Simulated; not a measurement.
An input:

```yaml
crystal:
  lattice:
    - [0.0, 1.9567730079, 1.9567730079]
    - [1.9567730079, 0.0, 1.9567730079]
    - [1.9567730079, 1.9567730079, 0.0]
  atoms:
    - { symbol: Pd, position: [0.0, 0.0, 0.0], spin: 0.436 }
hamiltonian:
  xc: r2scan
  pseudopotentials:
    kind: paw
    paw:
      Pd: "pseudopotentials/Pd.paw"
basis:
  ecutwfc: 500
  fft_grid_basis: typed
kpoints:
  mp_grid: { grid: [15, 15, 15], shift: [0, 0, 0] }
magnetization:
  spin_polarized: true
scf:
  occupations: { method: fermi_dirac, width: 0.05 }
  lower_state_search: "off"
output:
  stress: true
```

and its output:

```
Engine: dft, aarch64-unknown-linux-gnu
Pseudopotentials: kind: paw
Pseudopotential: Pd, paw, valence charge 18, recommended cutoff 500 eV (meta_gga) 
Functional definition: r2SCAN
  parameter k0 = 0.174
  parameter k1 = 0.065
  parameter a1 = 4.9479
  exchange = r2scan_x(k0 = k0, k1 = k1, a1 = a1)
  correlation = r2scan_c
Crystal: 1 atoms, lattice volume = 14.985 Å³
Basis set: ecut = 500 eV, 339 PW (Γ), exchange–correlation on 96×96×96 points (64 copies of the dense FFT grid, shifted against one another)
Bands: 14, of which v1, the nominal top of the filled ones, is band 9 counted from 1 (8 counted from 0)
Symmetry: 48 space group operations
Space group: Fm-3m (ITA 225), of the structure as read, at distance tolerance 2.5e-5 Å
Magnetic group: BNS 225.116 (UNI 1618), of the structure as read, at distance tolerance 2.5e-5 Å
k-points: 120 of 3375
Non-local potential: Pd, projectors of the file, l = 0: 2, l = 1: 2, l = 2: 2, l = 3: 1
PAW form: soft (Blöchl's): semilocal exchange-correlation on the pseudo side does not see the compensation charge
PAW frozen core: Pd, regenerated for the run's functional (the file was generated under x = pbe(κ = 0.804, μ = 0.2195149727645171), c = pbe(β = 0.06672455060314922))
PAW one-centre angular grid: Pd, 590 points (default); XC on 160 Gauss nodes
Initial density: superposition of atomic densities (chi_scale 0.1, normalization cell)
Starting moments: Σ|m| = 0.436 μB on 1 of 1 site
Initial wavefunctions: pseudopotential atomic-orbital guess
Functional: x = r2scan, c = r2scan; τ floored in thin density (d = 2e-4 eV/Å³)
SCF iter   1: F=-6984.606730 eV  HF=-6986.342291 eV  |F-HF|=1.74e0  |Δ(HF+E_count)|=         —  Δρ=6.80e-2 (↑6.80e-2 ↓6.21e-2)  dr2=2.53e0  dr2_τ=1.19e-2  dr2_m=7.42e-3  M=0.345 μB ∫|m|=0.361 μB  β_m=0.30  ethr=3.10e-3  ⟨swp⟩=5.8  Hψ=19543  notcnv=0
SCF iter   2: F=-6985.414725 eV  HF=-6985.880917 eV  |F-HF|=4.66e-1  |Δ(HF+E_count)|=   4.61e-1  Δρ=3.85e-2 (↑3.85e-2 ↓3.76e-2)  dr2=8.68e-1  dr2_τ=1.01e-2  dr2_m=3.68e-3  M=0.349 μB ∫|m|=0.372 μB  β_m=0.30  ethr=3.10e-3  ⟨swp⟩=2.6  Hψ=7799  notcnv=0  defer=126  κ⁻¹=1.0e0(r=1)
SCF iter   3: F=-6985.752725 eV  HF=-6985.716409 eV  |F-HF|=3.63e-2  |Δ(HF+E_count)|=   1.65e-1  Δρ=1.34e-2 (↑9.14e-3 ↓1.34e-2)  dr2=3.35e-2  dr2_τ=4.44e-3  dr2_m=1.98e-3  M=0.355 μB ∫|m|=0.384 μB  β_m=0.30  ethr=3.10e-3  ⟨swp⟩=2.1  Hψ=6447  notcnv=0  defer=126  κ⁻¹=2.2e-3(r=2)
SCF iter   4: F=-6985.755361 eV  HF=-6985.754574 eV  |F-HF|=7.87e-4  |Δ(HF+E_count)|=   3.82e-2  Δρ=4.21e-3 (↑4.21e-3 ↓3.67e-3)  dr2=2.79e-3  dr2_τ=1.15e-4  dr2_m=1.24e-3  M=0.361 μB ∫|m|=0.392 μB  β_m=1.00  ethr=1.86e-4  ⟨swp⟩=3.0  Hψ=9062  notcnv=0  defer=137  κ⁻¹=7.8e-6(r=3)
SCF iter   5: F=-6985.757602 eV  HF=-6985.756720 eV  |F-HF|=8.83e-4  |Δ(HF+E_count)|=   2.15e-3  Δρ=2.18e-3 (↑2.18e-3 ↓1.86e-3)  dr2=9.75e-5  dr2_τ=5.43e-5  dr2_m=4.67e-4  M=0.375 μB ∫|m|=0.417 μB  β_m=1.00  ethr=1.55e-5  ⟨swp⟩=2.2  Hψ=6574  notcnv=0  defer=137  κ⁻¹=5.4e-6(r=4)
SCF iter   6: F=-6985.757368 eV  HF=-6985.757489 eV  |F-HF|=1.21e-4  |Δ(HF+E_count)|=   7.69e-4  Δρ=2.37e-3 (↑2.37e-3 ↓7.62e-4)  dr2=1.03e-3  dr2_τ=2.05e-5  dr2_m=1.51e-4  M=0.384 μB ∫|m|=0.431 μB  β_m=1.00  ethr=5.42e-7  ⟨swp⟩=2.0  Hψ=5487  notcnv=0  defer=137  κ⁻¹=8.7e-7(r=5)
SCF iter   7: F=-6985.757954 eV  HF=-6985.757415 eV  |F-HF|=5.39e-4  |Δ(HF+E_count)|=   7.36e-5  Δρ=5.30e-4 (↑5.30e-4 ↓5.28e-4)  dr2=2.38e-7  dr2_τ=7.46e-6  dr2_m=3.82e-5  M=0.389 μB ∫|m|=0.438 μB  β_m=1.00  ethr=5.42e-7  ⟨swp⟩=2.0  Hψ=5460  notcnv=0  defer=137  κ⁻¹=8.8e-9(r=6)
SCF iter   8: F=-6985.757977 eV  HF=-6985.757616 eV  |F-HF|=3.61e-4  |Δ(HF+E_count)|=   2.01e-4  Δρ=4.32e-4 (↑4.32e-4 ↓1.71e-4)  dr2=1.35e-5  dr2_τ=9.21e-7  dr2_m=1.04e-5  M=0.391 μB ∫|m|=0.442 μB  β_m=1.20  ethr=5.56e-10  ⟨swp⟩=4.6  Hψ=11411  notcnv=0
Mixer restart at iter 8: flushing history
spin-set hold released at iteration 8 (site moments contracting): the magnetisation degrees of freedom join the quasi-Newton model from the next iteration; the mixer history was flushed
SCF iter   9: F=-6985.757999 eV  HF=-6985.757751 eV  |F-HF|=2.47e-4  |Δ(HF+E_count)|=   1.35e-4  Δρ=1.51e-4 (↑1.51e-4 ↓1.10e-4)  dr2=5.20e-7  dr2_τ=3.21e-7  dr2_m=2.10e-6  M=0.393 μB ∫|m|=0.445 μB  β_m=1.20  ethr=1.32e-9  ⟨swp⟩=2.6  Hψ=5904  notcnv=0  defer=137  κ⁻¹=1.0e0(r=1)
SCF iter  10: F=-6985.758007 eV  HF=-6985.757888 eV  |F-HF|=1.19e-4  |Δ(HF+E_count)|=   1.37e-4  Δρ=7.24e-5 (↑7.24e-5 ↓6.21e-5)  dr2=1.18e-7  dr2_τ=5.18e-8  dr2_m=5.52e-7  M=0.394 μB ∫|m|=0.447 μB  β_m=1.20  ethr=5.56e-10  ⟨swp⟩=4.0  Hψ=10828  notcnv=0  κ⁻¹=2.8e-2(r=2)
SCF iter  11: F=-6985.758013 eV  HF=-6985.757988 eV  |F-HF|=2.49e-5  |Δ(HF+E_count)|=   9.99e-5  Δρ=3.28e-5 (↑2.01e-5 ↓3.28e-5)  dr2=5.79e-8  dr2_τ=4.95e-9  dr2_m=7.44e-8  M=0.395 μB ∫|m|=0.448 μB  β_m=1.20  ethr=5.56e-10  ⟨swp⟩=4.1  Hψ=10975  notcnv=0  κ⁻¹=3.2e-3(r=3)
SCF iter  12: F=-6985.758015 eV  HF=-6985.758014 eV  |F-HF|=5.18e-7  |Δ(HF+E_count)|=   2.59e-5  Δρ=1.31e-5 (↑1.31e-5 ↓1.16e-5)  dr2=1.19e-8  dr2_τ=5.04e-10  dr2_m=2.15e-9  M=0.396 μB ∫|m|=0.450 μB  β_m=1.20  ethr=3.22e-10  ⟨swp⟩=4.0  Hψ=10952  notcnv=0  κ⁻¹=1.5e-4(r=4)
iter 13 did not close the SCF: its close was put off for a magnetic moment that had not settled (scf_convergence_deferred on its scf_iter line)
SCF iter  13: F=-6985.758015 eV  HF=-6985.758015 eV  |F-HF|=8.03e-8  |Δ(HF+E_count)|=   4.90e-7  Δρ=5.69e-6 (↑5.69e-6 ↓3.97e-6)  dr2=1.55e-9  dr2_τ=1.21e-10  dr2_m=1.30e-9  M=0.396 μB ∫|m|=0.450 μB  β_m=1.20  ethr=6.62e-11  ⟨swp⟩=3.3  Hψ=8798  notcnv=0  κ⁻¹=4.9e-5(r=5)
SCF iter  14: F=-6985.758015 eV  HF=-6985.758015 eV  |F-HF|=8.06e-8  |Δ(HF+E_count)|=   6.23e-9  Δρ=1.82e-6 (↑1.82e-6 ↓1.36e-6)  dr2=9.65e-11  dr2_τ=1.90e-11  dr2_m=2.84e-10  M=0.396 μB ∫|m|=0.450 μB  ethr=8.60e-12  ⟨swp⟩=1.0  Hψ=9811  notcnv=0
SCF 1 converged in 14 iterations: F = -6985.758015 eV  dr2 = 9.65e-11
this state was not tested for a lower state beside it, because the mixer in use, unlike msr1, does not test its closes by its own steps (another_mixer; see scf.mixing.algorithm and scf.lower_state_search)
SCF converged after 14 iterations
Magnetization: 0.3960 μB (9.1980 up, 8.8020 down)
Absolute magnetization: 0.4501 μB (∫|ρ↑−ρ↓|, with the PAW one-centre terms)
Spin contamination: 0.0027 ħ² per cell (⟨S²⟩ above its minimum at these occupations)
Per-site moments (μB) at R_I (Å): [(0.4207461925547894, 1.1415091570813325)]
Free energy (F): -6985.758015 eV
Harris-Foulkes:  -6985.758015 eV  (|F-HF|=8.06e-8)
Internal energy: -6985.746801 eV  (E = F + TS)
E sigma→0 (E₀):  -6985.752408 eV
Entropy (-TS):   -0.011213 eV (-11.213 meV/atom)
Fermi energy:    19.248751 eV
--- Per-component energies (eV) ---
  E_band       = -161.030264
  E_kinetic    = 515.122507
  E_local      = -1774.973452  (includes V_loc(G=0)·N_el)
  E_nonlocal   = 217.721765
  E_hartree    = 722.056986
  E_xc         = -160.225096
  E_vxc        = -232.349413  (∫ρ·V_xc dr)
  E_paw        = -3772.104425  (= ΣΔE_a)
  E_vpaw       = -347.741046  (= ΣTr[D̂ρ^β])
  E_aug_tail   = 0.000106  (compensation charges beyond the density's cutoff)
  E_vtau       = 17.074755  (kinetic-family band-sum trace: ∫τ·v_τ [+ j·A + Jᵃ·Aᵃ] dr)
  E_ewald      = -2732.893106
  E_core_change = -0.452087  (= ΣΔE_core)
  E_smearing   = -0.011213  (= −TS)
  E_closure    = 0.000000  (closes the sum)
  Σ components = -6985.758015   (vs F -6985.758015, Δ=0.00e0)
--- Stress (GPa, compression-positive) ---
       -0.286040      -0.000000      -0.000000
        0.000000      -0.286040      -0.000000
       -0.000000      -0.000000      -0.286040
  P = ⅓ Tr σ = -0.2860 GPa (-2.860 kbar)
```

Command:

```sh
dft run input.yaml --threads 2 --pin off --max-ram 5120MiB --backend cpu --events-out ev --progress --plain --runs-dir out
```

On 2 threads of Arm Neoverse N1 (shared host) this took about 12 s of wall time and 23 s of CPU time, with 0.38 GiB at the peak.
